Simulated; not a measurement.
The elements of this relaxed trial crystal are hidden behind letters.

```
lattice vectors (Å)
   5.2146    0.0000    0.0000
  -2.6073    4.5160    0.0000
   0.0000    0.0000    6.1832
fractional positions
X 0.3333 0.6667 0.9653
X 0.6667 0.3333 0.4653
Z 0.0000 0.0000 0.1870
Z 0.0000 0.0000 0.6870
Q 0.6667 0.3333 0.0977
Q 0.3333 0.6667 0.5977
```

The calculation used DFT PBE, scalar-relativistic, plane waves, PAW. Plane waves to 420 eV, a 12×12×6 mesh through Γ for the 6-atom cell and 0.01 eV Gaussian smearing; no spin polarisation.

* Space group: P6_3mc (No. 186)
* Conventional cell: a = 5.215 Å, c = 6.183 Å
* Volume per atom: 24.27 Å³
* Density: 1.52 g/cm³
* Energy over the elements: −0.664 eV/atom
* Gap on the 12×12×6 mesh of the 6-atom cell: 0.07 eV

Energies are uncorrected and count from the elements' standard states at the same level.

**Question.** X is an s-block element of period 2, Z is an s-block element of period 3 and Q is a p-block element of period 3. Which elements are they?

**Answer.** X = Li, Z = Mg, Q = Cl, so the formula is LiMgCl. Density times volume gives a mean mass of 1.52 × 24.27/1.6605 = 22.2 u per atom, and this set has 22.2 u. Among the elements that the hints allow, noble gases aside, only these give it. Li is surrounded by 1 Cl at 2.27 Å, 3 Cl at 3.12 Å and 6 Mg at 3.31–3.47 Å; Mg is surrounded by 3 Cl at 3.06 Å, 2 Mg at 3.09 Å, 6 Li at 3.31–3.47 Å and 3 Cl at 3.94 Å; around Cl lie 1 Li at 2.27 Å, 3 Mg at 3.06 Å, 3 Li at 3.12 Å, 1 Li at 3.91 Å and 3 Mg at 3.94 Å.

Symmetry constrained the relaxation, so the result can be a saddle point.

Wall-clock times with 6 atoms in the input, where recorded: PBE single point, 3.7 s; PBE cell relaxation (2 runs), 72 s to 2.2 min each. They ran on one thread of Intel Xeon. Launch command: `dft run input.yaml --threads 1 --pin off --max-ram 2560MiB --backend cpu --events-out ev --progress --plain --runs-dir out`. The times give a sense of scale, and aren't a controlled comparison. The hosts were shared, and the program was a development build.
